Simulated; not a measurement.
Method: DFT PBE, scalar-relativistic, plane waves, PAW. All cells share a 420 eV cutoff and Γ-centred k meshes spaced at most about 0.3 Å⁻¹ (about 0.25 or finer for metals, 2π included). No spin polarisation in the final relaxations.

All energies are static (0 K, no zero-point motion).

Compare these two cells of Nb2Sn2S, each relaxed at this level.

A.

```xyz
5
Lattice="4.5082 0.0000 0.0000 -2.2541 3.9042 0.0000 0.0000 0.0000 8.5344" Properties=species:S:1:pos:R:3 pbc="T T T"
Nb    0.0000    2.6028    0.0000
Nb    2.2541    1.3014    0.0000
Sn    0.0000    0.0000    2.5854
Sn    0.0000    0.0000    5.9490
S     0.0000    0.0000    0.0000
```

B.

```xyz
5
Lattice="-1.8560 1.8560 8.0744 1.8560 -1.8560 8.0744 1.8560 1.8560 -8.0744" Properties=species:S:1:pos:R:3 pbc="T T T"
Nb    0.0000    1.8560    4.0372
Nb    1.8560    0.0000    4.0372
Sn    0.0000    0.0000    9.6420
Sn    0.0000    0.0000    6.5068
S     0.0000    0.0000    0.0000
```

Task: Which is lower in energy, and by how much?

Result: B is lower, by 204 meV/atom. A has space group P6/mmm (No. 191), 30.0 Å³/atom and no gap on its mesh; B has space group I4/mmm (No. 139), 22.3 Å³/atom and no gap. Counting Nb or Sn atoms around S (for each partner element, those within 1.25 times its shortest distance or 1.15 times the sum of covalent radii, where it is the nearest in units of that sum or under 1.3; the shortest distance is added where it exceeds 1.18 times the sum of covalent radii), A has S 8 and B has S 8 from 3.1 Å. The denser one is the lower, and pressure would at first widen the difference. Even the lower one lies +0.47 eV/atom against the reference forms of the elements (uncorrected), so neither is stable at this level. In A, around Nb lie 3 S at 2.60 Å and 3 Nb at 2.60 Å; Sn is surrounded by 1 S at 2.59 Å, 1 Sn at 3.36 Å and 6 Nb at 3.67 Å; S is surrounded by 2 Sn at 2.59 Å and 6 Nb at 2.60 Å. In B, Nb is surrounded by 4 Nb at 2.62 Å and 4 Sn at 3.09 Å; around Sn lie 4 S at 3.06 Å, 4 Nb at 3.09 Å, 1 Sn at 3.14 Å and 4 Sn at 3.71 Å; S is surrounded by 8 Sn at 3.06 Å. Both come from invented guesses. A third cell relaxed alike, in P-3m1, lies 0.72 eV/atom below the lower of the two.

Cells relaxed within their symmetry can be saddle points.

Cost: 3 of the runs behind this (PBE cell relaxation; inputs of 5 atoms) needed 49 s to 9.6 min of wall time each, on one thread of Arm Neoverse V2. Launch command: `dft run input.yaml --threads 1 --pin off --max-ram 2560MiB --backend cpu --events-out ev --progress --plain --runs-dir out`. The hosts were shared, and the program was a development build.
